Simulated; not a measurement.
6 guesses for SiHC and where they end

Method: DFT PBE, scalar-relativistic, plane waves, PAW. Settings: cutoff 420 eV, Γ-centred meshes spaced at most about 0.3 Å⁻¹, and about 0.25 Å⁻¹ or finer for metals (2π included), Gaussian smearing. No spin polarisation in the final relaxations.

Each guess was relaxed in cell and atoms at zero pressure, within the symmetry of its start. Temperature and zero-point effects are left out. Coordination counts C atoms around H and Si (those within 1.25 times the shortest such distance or 1.15 times the sum of covalent radii, 1.27 where that leaves under three; the shortest distance is added where it exceeds 1.18 times the sum of covalent radii).

```tsv
guess	made from	start group	V start (Å³/atom)	end group	V end (Å³/atom)	coordination at the end	gap on mesh (eV)	E over the lowest end (meV/atom)
1	NaSnN type	P6_3mc	11.0	P6_3mc	10.4	Si 3, H 1	0	0
2	SrAlGe type	P-6m2	14.0	P-6m2	7.0	Si 6, H 6 from 2.2 Å	0	988
3	TmCuSi type	P-6m2	12.2	P-6m2	6.9	Si 6, H 3 from 1.7 Å	0	1016
4	TbCoC type	P4_2/mmc	11.0	?	?	?	?	?
5	HoCoC type	P4_2/mmc	11.1	P4_2/mmc	8.8	Si 2, H 8 from 2.7 Å	0	880
6	random cell	P-6m2	14.7	P-6m2	8.8	Si 3, H 2	0	243
```

Guess 4 as it starts:

```cif
data_structure
_symmetry_space_group_name_H-M 'P 1'
_symmetry_Int_Tables_number 1
_cell_length_a 3.2608
_cell_length_b 3.2608
_cell_length_c 6.2346
_cell_angle_alpha 90.000
_cell_angle_beta 90.000
_cell_angle_gamma 90.000
_cell_volume 66.29
loop_
_atom_site_label
_atom_site_type_symbol
_atom_site_fract_x
_atom_site_fract_y
_atom_site_fract_z
_atom_site_occupancy
Si1 Si 0.00000 0.00000 0.75000 1
Si2 Si 0.00000 0.00000 0.25000 1
H1 H 0.50000 0.50000 0.00000 1
H2 H 0.50000 0.50000 0.50000 1
C1 C 0.50000 0.00000 0.50000 1
C2 C 0.00000 0.50000 0.00000 1
```

Question: Fill in the missing row: what does this guess relax into, and where does it rank?

Answer: It ends in space group P4_2/mmc (No. 131), with a = 2.972 Å, c = 5.531 Å, 8.1 Å³/atom and no gap. It lies 0.52 eV/atom over the lowest end, above guess 6 and below guess 5. Counting C atoms around H and Si, this end has Si 4, H 2 and the lowest (guess 1) has Si 3, H 1.

```
Si H C
1.0
     2.97161    0.00000    0.00000
     0.00000    2.97161    0.00000
     0.00000    0.00000    5.53071
Si H C
2 2 2
Cartesian
  0.0000 0.0000 4.1480
  0.0000 0.0000 1.3827
  1.4858 1.4858 0.0000
  1.4858 1.4858 2.7654
  1.4858 0.0000 2.7654
  0.0000 1.4858 0.0000
```

Energies over the elements count from the elements' standard structures at the same level (H₂ as a molecule), with no fitted energy shifts.

Question: Is the lowest end bound against the elements?

Answer: No: its formation energy is +0.39 eV/atom. It can't be a ground state, since the elements alone are lower.

No dispersion correction is applied, so the spacing and binding between layers, chains or molecules are poorly described (P6_3mc, P4_2/mmc at 8.8 Å³/atom), and this can change margins and order among such cells. In P-6m2 at 8.8 Å³/atom, P-6m2 at 7.0 Å³/atom, P-6m2 at 6.9 Å³/atom an odd number of electrons in the primitive cell allows no gap without spin; a larger cell or a magnetic state could open one. The reference form of C is held partly by dispersion forces, which this level lacks. With hydrogen, zero-point motion can shift formation energies by some tens of meV/atom. Cells relaxed within their symmetry can be saddle points; a later kick test found a lower structure for SiHC P-6m2 and SiHC P-6m2. A lower structure may well exist outside this small set. Some structure types and database cells were kept out of the candidates from the start, so a known form may be missing.

Timing: 6 of the runs behind this (PBE cell relaxation; inputs of 3 to 6 atoms) took 43 to 78 s of wall time each (median 49 s), on one thread of Intel Xeon at 2.7 GHz. Launch command: `dft run input.yaml --threads 1 --pin off --max-ram 2560MiB --backend cpu --events-out ev --progress --plain --runs-dir out`. The hosts were shared with other jobs. The program was a development build.
